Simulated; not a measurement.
# ThS (rocksalt): other levels of theory at one geometry

An exercise on one series of results from a longer session: the logs are not shown, and one member is left open.

Computed with an electronic-structure code (DFT at several levels, plane waves, PAW, unless a step's input says otherwise).

## The starting structure

Symmetry: Fm-3m, No. 225, cubic system. Conventional cell: a = 5.715 Å, b = 5.715 Å, c = 5.715 Å, α = 90.00°, β = 90.00°, γ = 90.00°. Around Th (site symmetry m-3m) lie 6 S at 2.86 Å. Around S (site symmetry m-3m) lie 6 Th at 2.86 Å.

Coordinates:

```xyz
2
Lattice="0.0000 2.8574 2.8574 2.8574 0.0000 2.8574 2.8574 2.8574 0.0000" Properties=species:S:1:pos:R:3 pbc="T T T"
Th    2.8574    2.8574    2.8574
S     0.0000    0.0000    0.0000
```

An earlier run at PBE left this cell at 23.329 Å³/atom and 0.01 GPa (10×10×10 mesh), metallic.

Levels to run: PBE+SOC; r²SCAN; PBEsol; LDA; HSE06. Hardware: 2 threads of an x86-64 CPU, shared host.

The first run:

input.yaml reads:

```yaml
crystal:
  lattice:
    - [0.0, 2.8573685054, 2.8573685054]
    - [2.8573685054, 0.0, 2.8573685054]
    - [2.8573685054, 2.8573685054, 0.0]
  atoms:
    - { symbol: Th, position: [0.5, 0.5, 0.5] }
    - { symbol: S, position: [0.0, 0.0, 0.0] }
basis:
  ecutwfc: 420
  ecutrho_ratio: 4
kpoints:
  mp_grid: { grid: [10, 10, 10] }
hamiltonian:
  xc: pbe
scf:
  occupations: { method: gaussian, width: 0.05 }
output:
  forces: true
  stress: true
  eigenvalues: true
  populations: true
  hubbard: { sites: [{ species: Th, l: f }] }
  dos: { projected: true, de: 0.02 }
magnetization:
  noncollinear: true
  spin_orbit: true
```

Steps of the session up to this table: PBE+SOC; r²SCAN; PBEsol; LDA; HSE06.

One table of the session follows, with a row left open; its other results are not shown here.

| level | pressure (GPa) |
| --- | --- |
| PBE | 0.0 |
| LDA | -5.8 |
| PBEsol | -4.0 |
| PBE+SOC | -0.2 |
| r²SCAN | ? |
| HSE06 | -1.5 |

**Question.** Estimate the row for r²SCAN.

As computed: pressure (GPa): 0.4. In the column «pressure (GPa)» it is the highest.

The pressure runs from -5.8 GPa (LDA) to 0.4 GPa (r²SCAN); a negative pressure means that level wants a smaller cell, a positive one a larger cell. Total energies of different levels have different zeros and can't be compared.

Limits of these values: Warnings in the runs' records: filled band counts differ across k points, stress exchange threshold loose, stress scf threshold loose.

Wall-clock times with 2 atoms in the input: PBEsol single point, 2.1 s; LDA single point, 2.3 s; r2SCAN single point, 4 s; PBE single point with spin-orbit coupling, 9.8 s; PBE single point, 14 s; HSE06 single point, 57 s. They ran on 2 threads (processor not recorded). This isn't a like-for-like benchmark. The program was a development build.
